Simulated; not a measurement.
Input

```yaml
crystal:
  lattice:
    - [-1.6547957147, 1.6547957147, 1.6547957147]
    - [1.6547957147, -1.6547957147, 1.6547957147]
    - [1.6547957147, 1.6547957147, -1.6547957147]
  atoms:
    - { symbol: Nb, position: [0.0, 0.0, 0.0] }
hamiltonian:
  xc: pbe
  pseudopotentials:
    kind: paw
    paw:
      Nb: "pseudopotentials/Nb.paw"
basis:
  ecutwfc: 420
  fft_grid_basis: typed
kpoints:
  mp_grid: { grid: [8, 8, 8], shift: [0, 0, 0] }
magnetization:
  spin_polarized: false
scf:
  occupations: { method: fermi_dirac, width: 0.1 }
  lower_state_search: "off"
output:
  stress: true
```

Output

```
Engine: dft, x86_64-unknown-linux-gnu
Pseudopotentials: kind: paw
Pseudopotential: Nb, paw, valence charge 13, recommended cutoff 420 eV (normal) 
Functional definition: PBE
  parameter kappa = 0.804
  parameter beta = 0.06672455060314922
  exchange = pbe_x(kappa = kappa, mu = beta*pi^2/3)
  correlation = pbe_c(beta = beta)
Crystal: 1 atoms, lattice volume = 18.126 Å³
Basis set: ecut = 420 eV, 369 PW (Γ)
Bands: 11, of which v1, the nominal top of the filled ones, is band 7 counted from 1 (6 counted from 0)
Symmetry: 48 space group operations
Space group: Im-3m (ITA 229), of the structure as read, at distance tolerance 2.6e-5 Å
k-points: 29 of 512
Non-local potential: Nb, projectors of the file, l = 0: 3, l = 1: 2, l = 2: 2, l = 3: 1
PAW form: soft (Blöchl's): semilocal exchange-correlation on the pseudo side does not see the compensation charge
PAW one-centre angular grid: Nb, 590 points (default); XC on 64 Gauss nodes
Initial density: superposition of atomic densities (neutral atoms: chi_scale 0, normalization atom), corrected by the library's trained network
Initial wavefunctions: pseudopotential atomic-orbital guess
Functional: x = pbe(κ = 0.804, μ = 0.2195149727645171), c = pbe(β = 0.06672455060314922)
SCF iter   1: F=—  HF=-4552.332424 eV  |F-HF|=—  |Δ(HF+E_count)|=         —  Δρ=4.69e-3  dr2=3.20e-3  ethr=1.77e-3  ⟨swp⟩=4.9  Hψ=1830  notcnv=0
SCF iter   2: F=—  HF=-4552.331747 eV  |F-HF|=—  |Δ(HF+E_count)|=   6.77e-4  Δρ=1.92e-3  dr2=3.23e-4  ethr=2.46e-5  ⟨swp⟩=2.0  Hψ=651  notcnv=0
SCF iter   3: F=—  HF=-4552.331745 eV  |F-HF|=—  |Δ(HF+E_count)|=   2.42e-6  Δρ=5.52e-4  dr2=2.92e-5  ethr=2.49e-6  ⟨swp⟩=1.0  Hψ=316  notcnv=0
SCF iter   4: F=—  HF=-4552.331745 eV  |F-HF|=—  |Δ(HF+E_count)|=   2.06e-7  Δρ=3.81e-5  dr2=6.65e-8  ethr=2.24e-7  ⟨swp⟩=1.0  Hψ=316  notcnv=0
iter 5 did not close the SCF: its close was put off for the readings that it lacked (scf_convergence_deferred on its scf_iter line)
SCF iter   5: F=-4552.331745 eV  HF=-4552.331745 eV  |F-HF|=1.46e-10  |Δ(HF+E_count)|=   7.74e-8  Δρ=2.51e-6  dr2=2.53e-10  ethr=5.12e-10  ⟨swp⟩=2.1  Hψ=501  notcnv=0
SCF iter   6: F=-4552.331745 eV  HF=-4552.331745 eV  |F-HF|=1.82e-12  |Δ(HF+E_count)|=  1.50e-10  Δρ=2.87e-7  dr2=3.76e-12  ethr=1.95e-12  ⟨swp⟩=1.0  Hψ=830  notcnv=0
SCF 1 converged in 6 iterations: F = -4552.331745 eV  dr2 = 3.76e-12
SCF converged after 6 iterations
Free energy (F): -4552.331745 eV
Harris-Foulkes:  -4552.331745 eV  (|F-HF|=1.82e-12)
Internal energy: -4552.288021 eV  (E = F + TS)
E sigma→0 (E₀):  -4552.309883 eV
Entropy (-TS):   -0.043724 eV (-43.724 meV/atom)
Fermi energy:    17.580520 eV
--- Per-component energies (eV) ---
  E_band       = -69.221587
  E_kinetic    = 394.961880
  E_local      = -696.841355  (includes V_loc(G=0)·N_el)
  E_nonlocal   = 119.815186
  E_hartree    = 216.820437
  E_xc         = -175.687879
  E_vxc        = -213.146629  (∫ρ·V_xc dr)
  E_paw        = -3073.393488  (= ΣΔE_a)
  E_vpaw       = -107.651560  (= ΣTr[D̂ρ^β])
  E_aug_tail   = 0.000006  (compensation charges beyond the density's cutoff)
  E_ewald      = -1337.962808
  E_smearing   = -0.043724  (= −TS)
  E_closure    = 0.000000  (closes the sum)
  Σ components = -4552.331745   (vs F -4552.331745, Δ=0.00e0)
--- Stress (GPa, compression-positive) ---
        0.540945       0.000000       0.000000
        0.000000       0.540945      -0.000000
       -0.000000      -0.000000       0.540945
  P = ⅓ Tr σ = 0.5409 GPa (5.409 kbar)
```

Launched by

```sh
dft run input.yaml --threads 1 --pin off --max-ram 3584MiB --backend cpu --events-out ev --progress --plain --runs-dir out
```

On 1 thread of Intel(R) Xeon(R) Platinum 8259CL CPU @ 2.50GHz (Skylake/Cascade Lake) (shared host) this took about 0.95 s of wall time and 0.94 s of CPU time.
